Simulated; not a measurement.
Level of theory: DFT PBE, scalar-relativistic, plane waves, PAW. Several structures of SrCl2 were relaxed, and the powder pattern of one of them was computed from 10° to 70° in 2θ (λ = 1.5406 Å; lines under 1 % are left out).

Cu Kα1 powder pattern (kinematic, no thermal factors).
2θ (°) (relative intensity): 14.49 (100), 22.95 (6), 24.09 (57), 27.25 (63), 31.87 (84), 37.48 (23), 40.32 (58), 43.06 (37), 43.77 (40), 44.46 (2), 46.90 (1), 47.52 (10), 49.34 (11), 50.56 (2), 50.61 (11), 52.28 (19), 56.21 (6), 57.91 (9), 60.58 (5), 61.02 (14), 61.56 (5), 64.03 (8), 65.54 (9), 65.67 (2), 66.60 (5), 68.02 (17)

Problem. Which structure gives it?
A.

```cif
data_structure
_symmetry_space_group_name_H-M 'P4/mmm'
_symmetry_Int_Tables_number 123
_cell_length_a 4.8216
_cell_length_b 4.8216
_cell_length_c 3.7844
_cell_angle_alpha 90.000
_cell_angle_beta 90.000
_cell_angle_gamma 90.000
_cell_volume 87.98
loop_
_atom_site_label
_atom_site_type_symbol
_atom_site_symmetry_multiplicity
_atom_site_Wyckoff_symbol
_atom_site_fract_x
_atom_site_fract_y
_atom_site_fract_z
_atom_site_occupancy
Sr1 Sr 1 d 0.50000 0.50000 0.50000 1
Cl1 Cl 2 f 0.50000 0.00000 0.00000 1
```

B.

```cif
data_structure
_symmetry_space_group_name_H-M 'Pnnm'
_symmetry_Int_Tables_number 58
_cell_length_a 6.7599
_cell_length_b 6.7647
_cell_length_c 4.4989
_cell_angle_alpha 90.000
_cell_angle_beta 90.000
_cell_angle_gamma 90.000
_cell_volume 205.73
loop_
_atom_site_label
_atom_site_type_symbol
_atom_site_symmetry_multiplicity
_atom_site_Wyckoff_symbol
_atom_site_fract_x
_atom_site_fract_y
_atom_site_fract_z
_atom_site_occupancy
Sr1 Sr 2 a 0.50000 0.50000 0.50000 1
Cl1 Cl 4 g 0.80106 0.19044 0.50000 1
```

C.

```cif
data_structure
_symmetry_space_group_name_H-M 'P6_3mc'
_symmetry_Int_Tables_number 186
_cell_length_a 4.4705
_cell_length_b 4.4705
_cell_length_c 12.2170
_cell_angle_alpha 90.000
_cell_angle_beta 90.000
_cell_angle_gamma 120.000
_cell_volume 211.45
loop_
_atom_site_label
_atom_site_type_symbol
_atom_site_symmetry_multiplicity
_atom_site_Wyckoff_symbol
_atom_site_fract_x
_atom_site_fract_y
_atom_site_fract_z
_atom_site_occupancy
Sr1 Sr 2 b 0.33333 0.66667 0.12002 1
Cl1 Cl 2 b 0.66667 0.33333 0.23368 1
Cl2 Cl 2 a 0.00000 0.00000 0.50730 1
```

D.

```cif
data_structure
_symmetry_space_group_name_H-M 'P-3m1'
_symmetry_Int_Tables_number 164
_cell_length_a 4.4509
_cell_length_b 4.4509
_cell_length_c 6.5409
_cell_angle_alpha 90.000
_cell_angle_beta 90.000
_cell_angle_gamma 120.000
_cell_volume 112.22
loop_
_atom_site_label
_atom_site_type_symbol
_atom_site_symmetry_multiplicity
_atom_site_Wyckoff_symbol
_atom_site_fract_x
_atom_site_fract_y
_atom_site_fract_z
_atom_site_occupancy
Sr1 Sr 1 b 0.00000 0.00000 0.50000 1
Cl1 Cl 2 d 0.66667 0.33333 0.71371 1
```

Solution. C. Its strongest line, at 2θ = 14.49°, has d = λ/(2 sin θ) = 6.108 Å and is the (0 0 2) reflection of the conventional P6_3mc cell with a = 4.471 Å, c = 12.217 Å. The others have their strongest lines at 35.4° (A); 18.5° (B); 26.8° (D).

The cells needn't be stable.
